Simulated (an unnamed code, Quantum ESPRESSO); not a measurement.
# Charging blue phosphorene, 1 layer, part 2 of 5

How does the Fermi level of blue phosphorene, 1 layer move as charge is added against a counter-electrode?

Quantum ESPRESSO 7.5; plane-wave DFT, PBE, PseudoDojo norm-conserving pseudopotentials; geometry by the unnamed code with PAW datasets.

So far. Step 2 (Relaxation with the unnamed code): Little changed from the start: no atom moved by 0.005 Å and no cell edge by 0.1 %.

## 3. Ground state: charge -0.028 e

ESM with bc3 puts vacuum below and a metal electrode at the cell's upper end, z = c/2, which holds the counter charge and sets the zero of potential. tot_charge counts missing electrons, so a negative value adds electrons. The energies and forces that the log prints for charged cells are not used here.

Level of this step: plane-wave DFT, PBE, PseudoDojo norm-conserving pseudopotentials (Quantum ESPRESSO 7.5).

q0.in

```
&control
  prefix = 'q0'
  outdir = './out'
  pseudo_dir = './pseudo'
  calculation = 'scf'
  tprnfor = .true.
/
&system
  ibrav = 0
  nat = 2
  ntyp = 1
  ecutwfc = 36
  ecutrho = 144
  occupations = 'smearing'
  smearing = 'fd'
  degauss = 0.004
  assume_isolated = 'esm'
  esm_bc = 'bc3'
  tot_charge = -0.028
/
&electrons
  conv_thr = 1e-08
  mixing_beta = 0.4
  electron_maxstep = 120
  mixing_mode = 'local-TF'
/
ATOMIC_SPECIES
  P   30.9738  P.dojo-sr-pbe-0.4.1-standard.upf
CELL_PARAMETERS angstrom
  3.27955814815376 0.00000000000000 0.00000000000000
  -1.63977907407688 2.84018066948940 0.00000000000000
  0.00000000000000 0.00000000000000 17.24000000000000
ATOMIC_POSITIONS crystal
  P   0.666666666667 0.333333333333 0.021986117297
  P   0.333333333333 0.666666666667 0.094023163445
K_POINTS automatic
  30 30 1 0 0 0
```

Launch:

```
$ OMP_NUM_THREADS=1 mpirun -n 2 pw.x -nk 2 -in q0.in > q0.out
```

What it wrote:

```text
Program PWSCF v.7.5 starts
[citation notice left out]

     Parallel version (MPI & OpenMP), running on       2 processor cores
     Number of MPI processes:                 2
     Threads/MPI process:                     1

     MPI processes distributed on     1 nodes
[...]
Current dimensions of program PWSCF are:
     Max number of different atomic species (ntypx) = 10
     Max number of k-points (npk) =  40000
     Max angular momentum in pseudopotentials (lmaxx) =  4
     Message from routine setup:
     using ibrav=0 with symmetry is DISCOURAGED, use correct ibrav instead

     K-points division:     npool     =       2
     Subspace diagonalization in iterative solution of the eigenvalue problem:
     a serial algorithm will be used

     G-vector sticks info
     --------------------
     sticks:   dense  smooth     PW     G-vecs:    dense   smooth      PW
     Sum         379     379    121                31667    31667    5493

     Using Slab Decomposition

     bravais-lattice index     =            0
     lattice parameter (alat)  =       6.1975  a.u.
     unit-cell volume          =    1083.6653 (a.u.)^3
     number of atoms/cell      =            2
     number of atomic types    =            1
     number of electrons       =        10.03
     number of Kohn-Sham states=            9
     kinetic-energy cutoff     =      36.0000  Ry
     charge density cutoff     =     144.0000  Ry
     scf convergence threshold =      1.0E-08
     mixing beta               =       0.4000
     number of iterations used =            8  local-TF  mixing
     Exchange-correlation= PBE
                           (   1   4   3   4   0   0   0)

     Effective Screening Medium Method
     =================================
     Boundary Conditions: Vacuum-Slab-Metal
     total charge in unit cell        =  -0.0280
     grid points for fit at edges     =        4

     celldm(1)=   6.197467  celldm(2)=   0.000000  celldm(3)=   0.000000
     celldm(4)=   0.000000  celldm(5)=   0.000000  celldm(6)=   0.000000

     crystal axes: (cart. coord. in units of alat)
               a(1) = (   1.000000   0.000000   0.000000 )
               a(2) = (  -0.500000   0.866025   0.000000 )
               a(3) = (   0.000000   0.000000   5.256806 )

     reciprocal axes: (cart. coord. in units 2 pi/alat)
               b(1) = (  1.000000  0.577350 -0.000000 )
               b(2) = (  0.000000  1.154701  0.000000 )
               b(3) = (  0.000000 -0.000000  0.190230 )

     PseudoPot. # 1 for P  read from file:
     ./pseudo/P.dojo-sr-pbe-0.4.1-standard.upf
     Pseudo is Norm-conserving + core correction, Zval =  5.0
     Generated using ONCVPSP code by D. R. Hamann
     Using radial grid of 1298 points,  6 beta functions with:
                l(1) =   0
                l(2) =   0
                l(3) =   1
                l(4) =   1
                l(5) =   2
                l(6) =   2

     atomic species   valence    mass     pseudopotential
     P                 5.00    30.97380     P ( 1.00)

      6 Sym. Ops. (no inversion) found

   Cartesian axes

     site n.     atom                  positions (alat units)
         1        P      tau(   1) = (   0.5000000   0.2886751   0.1155767  )
         2        P      tau(   2) = (  -0.0000000   0.5773503   0.4942615  )

     number of k points=    91  Fermi-Dirac smearing, width (Ry)=  0.0040
                       cart. coord. in units 2pi/alat
        k(    1) = (   0.0000000   0.0000000   0.0000000), wk =   0.0022222
        k(    2) = (   0.0000000   0.0384900   0.0000000), wk =   0.0133333
        k(    3) = (   0.0000000   0.0769800   0.0000000), wk =   0.0133333
        k(    4) = (   0.0000000   0.1154701   0.0000000), wk =   0.0133333
        k(    5) = (   0.0000000   0.1539601   0.0000000), wk =   0.0133333
        k(    6) = (   0.0000000   0.1924501   0.0000000), wk =   0.0133333
        k(    7) = (   0.0000000   0.2309401   0.0000000), wk =   0.0133333
        k(    8) = (   0.0000000   0.2694301   0.0000000), wk =   0.0133333
        k(    9) = (   0.0000000   0.3079201   0.0000000), wk =   0.0133333
        k(   10) = (   0.0000000   0.3464102   0.0000000), wk =   0.0133333
[...]
k(   91) = (   0.3333333   0.5773503   0.0000000), wk =   0.0044444

     Dense  grid:    31667 G-vectors     FFT dimensions: (  24,  24, 125)

     Initial potential from superposition of free atoms

     starting charge       9.9997, renormalised to      10.0280

     negative rho (up, down):  1.225E-04 0.000E+00
     Starting wfcs are    8 randomized atomic wfcs +    1 random wfcs

     Self-consistent Calculation

     iteration #  1     ecut=    36.00 Ry     beta= 0.40
     Davidson diagonalization with overlap
     ethr =  1.00E-02,  avg # of iterations = 13.3

     Threshold (ethr) on eigenvalues was too large:
     Diagonalizing with lowered threshold

     Davidson diagonalization with overlap
     c_bands:  1 eigenvalues not converged
     c_bands:  1 eigenvalues not converged
     c_bands:  1 eigenvalues not converged
     c_bands:  1 eigenvalues not converged
     ethr =  4.62E-04,  avg # of iterations =  8.8

     negative rho (up, down):  6.362E-05 0.000E+00

     total energy              =     -27.69781169 Ry
     estimated scf accuracy    <       0.04312561 Ry

     iteration #  2     ecut=    36.00 Ry     beta= 0.40
[...]
negative rho (up, down):  2.542E-04 0.000E+00

[...]
total energy              =     -27.69349551 Ry
     estimated scf accuracy    <       0.02160897 Ry

     iteration #  3     ecut=    36.00 Ry     beta= 0.40
[...]
c_bands:  1 eigenvalues not converged
     c_bands:  1 eigenvalues not converged
     c_bands:  1 eigenvalues not converged
     c_bands:  1 eigenvalues not converged
     c_bands:  1 eigenvalues not converged
     c_bands:  1 eigenvalues not converged
     c_bands:  1 eigenvalues not converged
     c_bands:  1 eigenvalues not converged
     c_bands:  1 eigenvalues not converged
     c_bands:  1 eigenvalues not converged
[...]
negative rho (up, down):  2.022E-04 0.000E+00

[...]
total energy              =     -27.69984849 Ry
     estimated scf accuracy    <       0.00119901 Ry

[...]
c_bands:  1 eigenvalues not converged
     c_bands:  1 eigenvalues not converged
[...]
negative rho (up, down):  8.123E-05 0.000E+00

[...]
total energy              =     -27.70246994 Ry
     estimated scf accuracy    <       0.00078265 Ry

     iteration #  6     ecut=    36.00 Ry     beta= 0.40
[...]
c_bands:  1 eigenvalues not converged
     c_bands:  1 eigenvalues not converged
     c_bands:  2 eigenvalues not converged
     c_bands:  1 eigenvalues not converged
     c_bands:  2 eigenvalues not converged
     c_bands:  2 eigenvalues not converged
     c_bands:  1 eigenvalues not converged
     c_bands:  3 eigenvalues not converged
     c_bands:  1 eigenvalues not converged
     c_bands:  1 eigenvalues not converged
     c_bands:  2 eigenvalues not converged
[...]
negative rho (up, down):  4.832E-05 0.000E+00

[...]
total energy              =     -27.70281443 Ry
     estimated scf accuracy    <       0.00108982 Ry

     iteration #  7     ecut=    36.00 Ry     beta= 0.40
[...]
c_bands:  1 eigenvalues not converged
     c_bands:  1 eigenvalues not converged
[...]
negative rho (up, down):  2.525E-08 0.000E+00

[...]
total energy              =     -27.70256664 Ry
     estimated scf accuracy    <       0.00071170 Ry

     iteration #  8     ecut=    36.00 Ry     beta= 0.40
[...]
total energy              =     -27.70272465 Ry
     estimated scf accuracy    <       0.00008105 Ry

     iteration #  9     ecut=    36.00 Ry     beta= 0.40
[...]
c_bands:  1 eigenvalues not converged
     c_bands:  1 eigenvalues not converged
     c_bands:  1 eigenvalues not converged
     c_bands:  2 eigenvalues not converged
     c_bands:  1 eigenvalues not converged
     c_bands:  1 eigenvalues not converged
     c_bands:  1 eigenvalues not converged
     c_bands:  1 eigenvalues not converged
     c_bands:  1 eigenvalues not converged
     c_bands:  1 eigenvalues not converged
     c_bands:  2 eigenvalues not converged
     c_bands:  1 eigenvalues not converged
     c_bands:  1 eigenvalues not converged
     c_bands:  1 eigenvalues not converged
     c_bands:  1 eigenvalues not converged
     c_bands:  2 eigenvalues not converged
     c_bands:  1 eigenvalues not converged
     c_bands:  1 eigenvalues not converged
     c_bands:  1 eigenvalues not converged
     c_bands:  2 eigenvalues not converged
     c_bands:  1 eigenvalues not converged
     c_bands:  1 eigenvalues not converged
     c_bands:  1 eigenvalues not converged
     c_bands:  1 eigenvalues not converged
     c_bands:  1 eigenvalues not converged
     c_bands:  2 eigenvalues not converged
[...]
total energy              =     -27.70285699 Ry
     estimated scf accuracy    <       0.00008281 Ry

     iteration # 10     ecut=    36.00 Ry     beta= 0.40
[...]
c_bands:  1 eigenvalues not converged
     c_bands:  1 eigenvalues not converged
     c_bands:  1 eigenvalues not converged
     c_bands:  1 eigenvalues not converged
     c_bands:  1 eigenvalues not converged
     c_bands:  1 eigenvalues not converged
     c_bands:  1 eigenvalues not converged
[...]
total energy              =     -27.70301521 Ry
     estimated scf accuracy    <       0.00005129 Ry

     iteration # 11     ecut=    36.00 Ry     beta= 0.40
[...]
c_bands:  3 eigenvalues not converged
     c_bands:  1 eigenvalues not converged
     c_bands:  1 eigenvalues not converged
[...]
total energy              =     -27.70306559 Ry
     estimated scf accuracy    <       0.00007561 Ry

     iteration # 12     ecut=    36.00 Ry     beta= 0.40
[...]
c_bands:  1 eigenvalues not converged
     c_bands:  1 eigenvalues not converged
[...]
total energy              =     -27.70289601 Ry
     estimated scf accuracy    <       0.00010662 Ry

     iteration # 13     ecut=    36.00 Ry     beta= 0.40
[...]
total energy              =     -27.70281686 Ry
     estimated scf accuracy    <       0.00001480 Ry

     iteration # 14     ecut=    36.00 Ry     beta= 0.40
[...]
total energy              =     -27.70278596 Ry
     estimated scf accuracy    <       0.00000055 Ry

     iteration # 15     ecut=    36.00 Ry     beta= 0.40
[...]
c_bands:  1 eigenvalues not converged
[...]
total energy              =     -27.70273928 Ry
     estimated scf accuracy    <       0.00000042 Ry

     iteration # 16     ecut=    36.00 Ry     beta= 0.40
[...]
negative rho (up, down):  8.899E-08 0.000E+00

[...]
total energy              =     -27.70266732 Ry
     estimated scf accuracy    <       0.00000075 Ry

     iteration # 17     ecut=    36.00 Ry     beta= 0.40
[...]
total energy              =     -27.70260828 Ry
     estimated scf accuracy    <       0.00000047 Ry

     iteration # 18     ecut=    36.00 Ry     beta= 0.40
[...]
total energy              =     -27.70259674 Ry
     estimated scf accuracy    <       0.00000005 Ry

     iteration # 19     ecut=    36.00 Ry     beta= 0.40
[...]
End of self-consistent calculation

          k = 0.0000 0.0000 0.0000 (  3909 PWs)   bands (ev):

   -17.1585  -9.4885  -3.5297  -3.1664  -3.1664   0.6936   0.8509   0.8509
     1.2246

          k = 0.0000 0.0385 0.0000 (  3921 PWs)   bands (ev):

   -17.1406  -9.4762  -3.5188  -3.3356  -3.2096   0.7553   0.8928   0.9060
     1.2546

          k = 0.0000 0.0770 0.0000 (  3901 PWs)   bands (ev):

   -17.0869  -9.4401  -3.7721  -3.4864  -3.3308   0.6282   1.0599   1.1880
     1.4181

          k = 0.0000 0.1155 0.0000 (  3921 PWs)   bands (ev):

   -16.9976  -9.3831  -4.3533  -3.5092  -3.4349   0.4101   1.2840   1.3521
     1.8799

          k = 0.0000 0.1540 0.0000 (  3914 PWs)   bands (ev):

   -16.8730  -9.3109  -4.9932  -3.7219  -3.3681   0.1438   1.5015   1.5420
     2.3423

          k = 0.0000 0.1925 0.0000 (  3918 PWs)   bands (ev):

   -16.7135  -9.2353  -5.6378  -3.9498  -3.2924  -0.1450   1.6821   1.7971
     2.5894

[...]
the Fermi energy is    -1.1648 ev

!    total energy              =     -27.70259363 Ry
     estimated scf accuracy    <          8.7E-09 Ry
     smearing contrib. (-TS)   =      -0.00029756 Ry
     internal energy E=F+TS    =     -27.70229607 Ry

     The total energy is F=E-TS. E is the sum of the following terms:
     one-electron contribution =   -1014.82790871 Ry
     hartree contribution      =     508.79757714 Ry
     xc contribution           =      -8.15080264 Ry
     ewald contribution        =     486.47883814 Ry

     convergence has been achieved in  19 iterations

     Forces acting on atoms (cartesian axes, Ry/au):

     atom    1 type  1   force =     0.00000000    0.00000000    0.00308281
     atom    2 type  1   force =     0.00000000    0.00000000   -0.00278463

     Total force =     0.004154     Total SCF correction =     0.000145

[...]
=------------------------------------------------------------------------------=
   JOB DONE.
=------------------------------------------------------------------------------=
[...]
```

This step gave:

| Property | Result |
| --- | --- |
| Fermi energy | -1.165 eV |
| vacuum line at the lower end of the cell, over the Fermi level | 4.261 eV |
| slope of the potential above | -0.5449 eV/Å |
| vacuum line at the upper end of the cell, over the Fermi level | 1.165 eV |

Electrostatic potential energy of an electron; zero at the Fermi level. Table of potential energy, planar mean by z:

```
z (Å)  potential energy, planar mean (eV)
   -8                                4.26
   -7                                4.26
   -6                                4.26
   -5                                4.26
   -4                                4.26
   -3                                4.26
   -2                                4.20
   -1                                3.30
    0                               -8.78
    1                               -10.2
    2                               -8.76
    3                                3.13
    4                                3.60
    5                                3.13
    6                                2.59
    7                                2.04
    8                                1.50
```

The run needed 19 iterations to bring the estimated error under 1e-08 Ry.

Inside the slab this potential holds the local part of the pseudopotentials, which can be repulsive at the nuclei; only its value in the vacuum has a meaning of its own.

Gauss's law asks for a slope of 180.95 q/A = -0.544 eV/Å in the gap; the run gives -0.545.

## 4. SCF with pw.x: charge -0.014 e

The charge is stepped; where the run before has converged, its density is the start.

q1.in, as its differences from the input of step 3:

```diff
@@ -1,3 +1,3 @@
 &control
-  prefix = 'q0'
+  prefix = 'q1'
   outdir = './out'
@@ -18,3 +18,3 @@
   esm_bc = 'bc3'
-  tot_charge = -0.028
+  tot_charge = -0.014
 /
@@ -25,2 +25,3 @@
   mixing_mode = 'local-TF'
+  startingpot = 'file'
 /
```

Launch:

```
$ cp -r out/q0.save out/q1.save
$ OMP_NUM_THREADS=1 mpirun -n 2 pw.x -nk 2 -in q1.in > q1.out
```

What it wrote:

```text
[banner, memory and clock lines left out]
Program PWSCF v.7.5 starts
[...]
Message from routine setup:
[...]
number of electrons       =        10.01
     number of Kohn-Sham states=            9
     kinetic-energy cutoff     =      36.0000  Ry
     charge density cutoff     =     144.0000  Ry
[...]
number of k points=    91  Fermi-Dirac smearing, width (Ry)=  0.0040
[...]
Dense  grid:    31667 G-vectors     FFT dimensions: (  24,  24, 125)
     The initial density is read from file :
[...]
Starting wfcs are    8 randomized atomic wfcs +    1 random wfcs
[...]
negative rho (up, down):  8.298E-06 0.000E+00
[...]
estimated scf accuracy    <       0.00384409 Ry
[...]
negative rho (up, down):  8.542E-05 0.000E+00
[...]
estimated scf accuracy    <       0.00183361 Ry
[...]
negative rho (up, down):  8.214E-05 0.000E+00
[...]
estimated scf accuracy    <       0.00012764 Ry
[...]
negative rho (up, down):  5.827E-05 0.000E+00
[...]
estimated scf accuracy    <       0.00009812 Ry
[...]
negative rho (up, down):  1.015E-06 0.000E+00
[...]
estimated scf accuracy    <       0.00004774 Ry
[...]
estimated scf accuracy    <       0.00003173 Ry
[...]
estimated scf accuracy    <       0.00001041 Ry
[...]
estimated scf accuracy    <       0.00001152 Ry
[...]
estimated scf accuracy    <       0.00000406 Ry
[...]
estimated scf accuracy    <       0.00000027 Ry
[...]
estimated scf accuracy    <       0.00000009 Ry
[...]
estimated scf accuracy    <       0.00000003 Ry
[...]
estimated scf accuracy    <       0.00000001 Ry
[...]
the Fermi energy is    -2.7518 ev
!    total energy              =     -27.70057884 Ry
     estimated scf accuracy    <          1.5E-09 Ry
     smearing contrib. (-TS)   =      -0.00018696 Ry
     internal energy E=F+TS    =     -27.70039189 Ry
[...]
one-electron contribution =   -1013.69416300 Ry
     hartree contribution      =     507.65950290 Ry
     xc contribution           =      -8.14456992 Ry
     ewald contribution        =     486.47883814 Ry
     convergence has been achieved in  14 iterations
[...]
Total force =     0.001869     Total SCF correction =     0.000066
[...]
```

Numbers from this step:

* Fermi energy: -2.752 eV
* vacuum line at the lower end of the cell, over the Fermi level: 4.307 eV
* slope of the potential above: -0.2725 eV/Å
* vacuum line at the upper end of the cell, over the Fermi level: 2.752 eV

The electrode's potential over the Fermi level goes from 1.165 to 2.752 eV, the far face's from 4.261 to 4.307 eV.

(Part 2 of 5 ends here.)

[Logs are printed without paths, hosts, clocks, repeated set-up lines and the standing remarks that a program may print on its own settings, such as how far it seeks lower states.]

[Hosts, paths, dates, database ids (printed as entryN), source tags and the programs' standing remarks are cut or masked in the printed files.]

[Maps of the electrostatic potential energy from the unnamed code leave out the sawtooth potential of an applied field or a dipole correction, so their vacuum need not be flat; planar profiles and work functions include it.]
